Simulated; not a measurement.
## InGa2P3: phonons across the zone

Theory: DFT PBE, scalar-relativistic, plane waves, PAW. Cutoff 420 eV, 12×12×4 k-points (Γ-centred), fixed occupations. No spin polarisation. Phonons by linear response, acoustic sum rule imposed.

Relaxed structure:
```xyz
6
Lattice="3.9983 0.0000 0.0000 -1.9992 3.4626 0.0000 0.0000 0.0000 9.8361" Properties=species:S:1:pos:R:3 pbc="T T T"
In    0.0000    2.3084    6.5418
Ga    0.0000    0.0000    0.0645
Ga    1.9992    1.1542    3.2087
P     0.0000    0.0000    7.5258
P     0.0000    2.3084    3.9695
P     1.9992    1.1542    0.8209
```

The cell was found from a structure generator's guess, not taken from experiment. The q mesh is coarse, so values between its points are rough.

Force constants from linear response on a 2×2×1 q mesh.

Path: Γ–M–K–Γ–A–L–H–A | L–M | H–K. Only the points of the 2×2×1 mesh were computed; the rest is interpolation, which is rough on so few points. On the mesh no mode is imaginary. Distance along the path (Å⁻¹), then the branches (cm⁻¹, negative for imaginary):
```
0.000  0 0 0 57 58 72 72 161 184 312 315 318 319 320 321 345 353 356
0.227  25 25 61 62 78 79 93 160 182 312 314 318 319 321 324 343 352 355
0.454  44 54 73 89 89 117 126 166 186 309 309 316 321 326 327 340 350 354
0.680  54 74 85 90 97 119 160 183 207 305 307 314 316 328 330 336 349 357
0.907  57 77 91 96 99 112 172 193 218 305 306 311 314 326 332 334 349 358
1.038  62 74 90 101 105 116 172 192 216 304 306 311 313 326 332 336 349 358
1.169  67 73 88 106 123 128 172 189 208 303 304 311 312 326 331 339 348 357
1.300  67 77 86 112 139 141 174 185 199 301 304 308 314 326 331 342 348 356
1.431  66 80 84 114 147 147 179 181 194 300 304 307 314 326 331 343 348 356
1.693  65 75 89 109 125 132 164 187 196 303 306 312 314 326 331 340 348 355
1.955  50 66 86 90 101 117 133 173 186 307 310 316 320 326 328 339 349 354
2.217  26 36 63 67 80 85 97 160 181 311 314 318 320 322 324 342 352 354
2.479  0 0 0 57 58 72 72 161 184 312 315 318 319 320 321 345 353 356
2.519  5 5 12 57 57 72 72 159 186 312 312 318 318 320 320 333 355 368
2.599  14 14 37 53 53 74 74 146 193 312 312 318 318 320 320 332 356 368
2.678  24 24 48 48 61 75 75 128 200 312 312 318 318 320 320 332 356 368
2.758  32 32 41 41 76 76 84 109 204 312 312 318 318 320 320 332 356 368
2.912  36 41 41 47 77 82 92 104 203 312 313 317 318 320 321 333 356 366
3.138  44 54 58 65 85 110 120 129 198 308 310 317 319 323 328 339 353 357
3.365  52 60 71 77 94 128 161 165 198 302 308 315 319 328 333 337 349 354
3.592  56 57 89 90 98 122 179 192 209 301 306 314 314 331 331 336 348 356
3.771  54 60 93 95 99 119 181 196 210 302 306 311 314 330 332 336 347 356
3.902  55 70 93 104 108 122 180 193 206 302 305 310 316 329 334 336 347 355
4.033  61 78 95 105 127 134 178 187 200 302 303 308 317 329 334 338 346 354
4.164  67 81 94 104 141 143 178 183 195 301 304 306 318 329 334 340 346 353
4.360  66 77 95 105 136 140 178 183 196 300 304 308 318 329 334 339 346 353
4.622  56 64 80 104 111 127 166 168 196 300 309 313 320 332 333 336 347 353
4.884  47 58 60 71 91 115 128 136 197 306 310 316 320 325 329 339 353 354
5.146  37 42 42 49 78 84 93 105 203 312 313 316 318 320 321 334 356 365
5.277  55 57 92 94 98 119 181 196 211 302 306 312 314 330 332 336 348 356
5.357  57 59 92 92 98 119 179 196 212 302 306 312 314 329 332 337 348 356
5.437  57 68 90 92 98 119 176 194 215 303 306 312 314 327 332 336 348 357
5.516  57 75 91 92 98 115 173 193 218 304 306 311 314 326 332 335 349 358
5.596  57 77 91 96 99 112 172 193 218 305 306 311 314 326 332 334 349 358
5.636  68 82 92 105 143 144 179 182 194 300 304 305 318 329 334 340 346 353
5.716  67 82 89 108 144 145 179 182 194 300 304 306 317 328 333 341 347 354
5.796  66 81 86 112 146 146 179 181 194 300 304 306 316 327 332 342 347 355
5.876  66 80 84 114 147 147 179 181 194 300 304 307 314 326 331 342 348 356
```

Time and hardware: the PBE phonon run behind this took 7.5 min on 4 threads of Intel Xeon 6975P-C (Granite Rapids), with a peak memory of 3.5 GiB. The command was `dft run input.yaml --threads 4 --pin off --max-ram 8192MiB --backend cpu --events-out ev --progress --plain --runs-dir out`. The host was shared with other jobs. The program was a development build.
